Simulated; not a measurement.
**Is this As₂Se₃ structure stable?**

The cell was found from a structure generator's guess, not taken from experiment.

Computed with DFT PBE, scalar-relativistic, plane waves, PAW. Settings of the last relaxation (5-atom cell): 420 eV, 12×12×4 k points, Gaussian smearing of 0.02 eV, no spin polarisation.

```
As Se
1.0
     3.80865    0.00000    0.00000
    -1.90432    3.29839    0.00000
     0.00000    0.00000   10.23248
As Se
2 3
Direct
  0.66667 0.33333 0.82698
  0.33333 0.66667 0.17302
  0.00000 0.00000 0.00000
  0.66667 0.33333 0.31579
  0.33333 0.66667 0.68421
```

Formation energies are uncorrected and refer to the elements' standard structures at the same level.

Q: These tests were run: energy against the elements; phonons on a 2×2×1 q mesh; elastic tensor. What do they show?

A:

```csv
test,result
energy against the elements,−0.112 eV/atom
phonons on a 2×2×1 q mesh,imaginary modes down to 47i cm⁻¹
elastic tensor,least eigenvalue 1 GPa
```

It fails one test: phonons on a 2×2×1 q mesh. So it isn't even a local minimum.

Weakly bound directions are ill-defined at this level, which has no dispersion term. The reference forms of As and Se are held partly by dispersion forces, which this level lacks. The run for the phonons used a 12×12×4 k mesh. The run for the elastic tensor used a 12×12×4 k mesh.

Wall time of the runs with 5 atoms in the input, where recorded: PBE single point, 6.6 s on one thread of Arm Neoverse V2; PBE cell relaxation (2 runs), 2.6 to 4.1 min each on one thread of Arm Neoverse V2; PBE elastic-constant run, 11 min on one thread of AMD EPYC 9R45 (Zen 5). Each time covers all that its run computed. The hosts were shared, so the times are rough. The program was a development build.
